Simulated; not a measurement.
## AlGaAs2 (ordering on rocksalt): the band gap by level of theory

All numbers come from an electronic-structure code. Simulation only: non-magnetic, and no claim that this is the phase found in nature.

AlGaAs2, ordered on the rocksalt lattice (R-3m) with 4 atoms a cell, relaxed with r2SCAN. The symmetry is R-3m (No. 166, trigonal); conventional cell a = 3.717 Å, c = 18.707 Å, 18.65 Å³ an atom. Al is surrounded by 6 As at 2.63 Å; Ga is surrounded by 6 As at 2.68 Å; As is surrounded by 3 Al at 2.63 Å and 3 Ga at 2.68 Å.

```
CELL_PARAMETERS angstrom
1.85843 1.07296 6.23564
-1.85843 1.07296 6.23564
0.00000 -2.14593 6.23564
ATOMIC_POSITIONS crystal
Al 0.00000 0.00000 0.00000
Ga 0.50000 0.50000 0.50000
As 0.25225 0.25225 0.25225
As 0.74775 0.74775 0.74775
```

Relaxed lattice by functional, symmetry kept:
```json
{"functional": "PBE", "k mesh": "8×8×8", "a (Å)": "3.797", "c (Å)": "18.502", "volume (Å³/atom)": "19.25"}
{"functional": "r2SCAN", "k mesh": "8×8×8", "a (Å)": "3.717", "c (Å)": "18.707", "volume (Å³/atom)": "18.65"}
```

Gaps on the r2SCAN cell, each the least over its mesh and the special points:
```json
{"level": "PBE", "k mesh": "8×8×8", "gap (eV)": "none (overlap 1.41)", "kind": "–", "edges": "–", "least direct gap (eV)": "–", "rough cost": "11 core-seconds"}
{"level": "PBE+SOC", "k mesh": "8×8×8", "gap (eV)": "none (overlap 1.41)", "kind": "–", "edges": "–", "least direct gap (eV)": "–", "rough cost": "60 core-seconds"}
{"level": "r2SCAN", "k mesh": "8×8×8", "gap (eV)": "none (overlap 1.43)", "kind": "–", "edges": "–", "least direct gap (eV)": "–", "rough cost": "18 core-seconds"}
```
All runs use a smearing of 0.02 eV.
Wave cutoffs: 420 eV, 500 eV (r2SCAN).
Points off the special ones are mesh points or PBE's searched band edges, reused at the other levels.
Costs come from shared machines and give only the order; PBE's includes the band path. The runs had 2 threads of Arm Neoverse V2 (shared host).

r2SCAN gives no gap: the lowest nominally empty band dips 1.43 eV below the top of the last filled one (its bottom at k = (1/8, -1/2, -3/8), the top at k = (3/8, -1/2, -1/2)), so the cell is a metal or semimetal at this level. PBE+SOC gives no gap: the lowest nominally empty band dips 1.41 eV below the top of the last filled one (its bottom at S₂–F (0.50 of the way from S₂), the top at k = (3/8, -1/2, -1/2)), so the cell is a metal or semimetal at this level.

No level opens a gap, but no hybrid is among them, and semilocal functionals can close a real gap.

Only the levels marked +SOC include spin-orbit coupling.

Coordinates of k points refer to the reciprocal vectors of the primitive cell of the runs.
